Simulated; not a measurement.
Here is an unrelaxed guess for AlGa3N4.

```cif
data_structure
_symmetry_space_group_name_H-M 'P-4m2'
_symmetry_Int_Tables_number 115
_cell_length_a 3.4126
_cell_length_b 3.4126
_cell_length_c 9.6522
_cell_angle_alpha 90.000
_cell_angle_beta 90.000
_cell_angle_gamma 90.000
_cell_volume 112.41
loop_
_atom_site_label
_atom_site_type_symbol
_atom_site_symmetry_multiplicity
_atom_site_Wyckoff_symbol
_atom_site_fract_x
_atom_site_fract_y
_atom_site_fract_z
_atom_site_occupancy
Al1 Al 1 b 0.50000 0.50000 0.00000 1
Ga1 Ga 2 e 0.00000 0.00000 0.75000 1
Ga2 Ga 1 c 0.50000 0.50000 0.50000 1
N1 N 2 g 0.50000 0.00000 0.87500 1
N2 N 2 g 0.50000 0.00000 0.37500 1
```

All numbers below come from DFT PBE, scalar-relativistic, plane waves, PAW. Plane waves to 420 eV, a k mesh through Γ of 6×6×2 on the computed 8-atom cell and Gaussian smearing (0.10 eV); no spin polarisation.

Formation energies are uncorrected and refer to the elements' standard structures at the same level (N₂ as a molecule).

Task: How far from equilibrium is it?

Result: The pressure is -23.0 GPa (the mean over three directions, positive in compression), the largest force is 0.81 eV/Å, and the energy is −0.43 eV/atom against the elements. The shortest distance is 2.09 Å.

Task: Is it a good guess?

Result: A rough one: relaxing gains about 0.23 eV/atom in 9 ionic steps and ends at −0.663 eV/atom on the finer mesh. The symmetry stays P-4m2 (No. 115). The volume per atom shrinks by 18.3 %, from 14.1 to 11.5 Å³. The shortest distance goes from 2.09 Å (Al–N and Ga–N) to 1.91 Å (Al–N). Conventional cell: a = 3.193 Å, c = 9.007 Å. Al has 4 N at 1.91 Å; Ga on a site of symmetry 2mm is surrounded by 4 N at 1.97 Å; N on its first site is surrounded by 2 Al at 1.91 Å and 2 Ga at 1.97 Å; 2 more sites not described.

The last run used an 8×8×4 mesh (in the run's order of axes) for its 8-atom cell and Gaussian smearing of 0.02 eV. The relaxation can't lower the symmetry of the start, and the grade says only how near the guess is to its own end. A later test with randomly moved atoms came back to the same energy, though modes that don't fit the test's cell weren't probed.

Wall times with 8 atoms in the input, where recorded: PBE single point, 2.3 s; PBE cell relaxation (2 runs), 10 to 17 s each. They ran on one thread of AMD EPYC 9B45 (Zen 5). Launch command: `dft run input.yaml --threads 1 --pin off --max-ram 2560MiB --backend cpu --events-out ev --progress --plain --runs-dir out`. The times give a sense of scale, and aren't a controlled comparison. The hosts were shared, and the program was a development build.
